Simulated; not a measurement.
Method: DFT PBE, scalar-relativistic, plane waves, PAW. Settings: cutoff 420 eV, Γ-centred meshes spaced at most about 0.3 Å⁻¹, and about 0.25 Å⁻¹ or finer for metals (2π included), Gaussian smearing. No spin polarisation in the final relaxations.

These are static total energies at zero pressure.

Compare these two cells of BeS5, each relaxed at this level.

A.

```yaml
crystal:
  lattice:
    - [5.38903, 0.00000, 0.00000]
    - [-2.69452, 4.66704, 0.00000]
    - [0.00000, 0.00000, 4.51362]
  atoms:
    - { symbol: Be, position: [0.00000, 0.00000, 0.50000] }
    - { symbol: S, position: [0.33333, 0.66667, 0.28859] }
    - { symbol: S, position: [0.66667, 0.33333, 0.28859] }
    - { symbol: S, position: [0.66667, 0.33333, 0.71141] }
    - { symbol: S, position: [0.33333, 0.66667, 0.71141] }
    - { symbol: S, position: [0.00000, 0.00000, 0.00000] }
```

B.

```yaml
crystal:
  lattice:
    - [4.39384, 0.00000, 0.00000]
    - [-2.19692, 3.80517, 0.00000]
    - [0.00000, 0.00000, 8.23388]
  atoms:
    - { symbol: Be, position: [0.00000, 0.00000, 0.00000] }
    - { symbol: S, position: [0.33333, 0.66667, 0.00000] }
    - { symbol: S, position: [0.00000, 0.72180, 0.50000] }
    - { symbol: S, position: [0.72180, 0.00000, 0.50000] }
    - { symbol: S, position: [0.27820, 0.27820, 0.50000] }
    - { symbol: S, position: [0.66667, 0.33333, 0.00000] }
```

Question: Which would you expect to be lower, and how large is the difference?

Answer: A is lower, by 168 meV/atom. A has space group P6/mmm (No. 191), 18.9 Å³/atom and no gap on its mesh; B has space group P-62m (No. 189), 22.9 Å³/atom and no gap. Counting S atoms around Be (those within 1.25 times the shortest such distance or 1.15 times the sum of covalent radii; the shortest distance is added where it is long for a bond), A has Be 2 and B has Be 6 from 2.5 Å. A holds S–S pairs (shortest 1.91 Å); B holds S–S units of three or more atoms (shortest 2.12 Å). Even the lower one lies +0.53 eV/atom against the reference forms of the elements (uncorrected), so neither is stable at this level. In A, around Be lie 2 S at 2.26 Å; S on a site of symmetry 3m has 1 S at 1.91 Å; around S on a site of symmetry 6/mmm lie 2 Be at 2.26 Å. In B, Be has 6 S at 2.54 Å; S on a site of symmetry -6 has 3 Be at 2.54 Å and 3 S at 2.54 Å; S on a site of symmetry m2m is surrounded by 2 S at 2.12 Å and 4 S at 2.77 Å. Both come from invented guesses. A third cell relaxed alike, in P4/mmm, lies 216 meV/atom below the lower of the two.

No dispersion correction is applied, so the spacing and binding between layers, chains or molecules are poorly described (P6/mmm, P-62m), and this can change margins and order among such cells. Cells relaxed within their symmetry can be saddle points.

Time and hardware: 3 of the runs behind this (PBE cell relaxation; inputs of 6 atoms) took 72 s to 2.5 min of wall time each, on one thread of Intel Xeon Platinum 8259CL (Skylake/Cascade Lake). Launch command: `dft run input.yaml --threads 1 --pin off --max-ram 2560MiB --backend cpu --events-out ev --progress --plain --runs-dir out`. The hosts were shared with other jobs. The program was a development build.
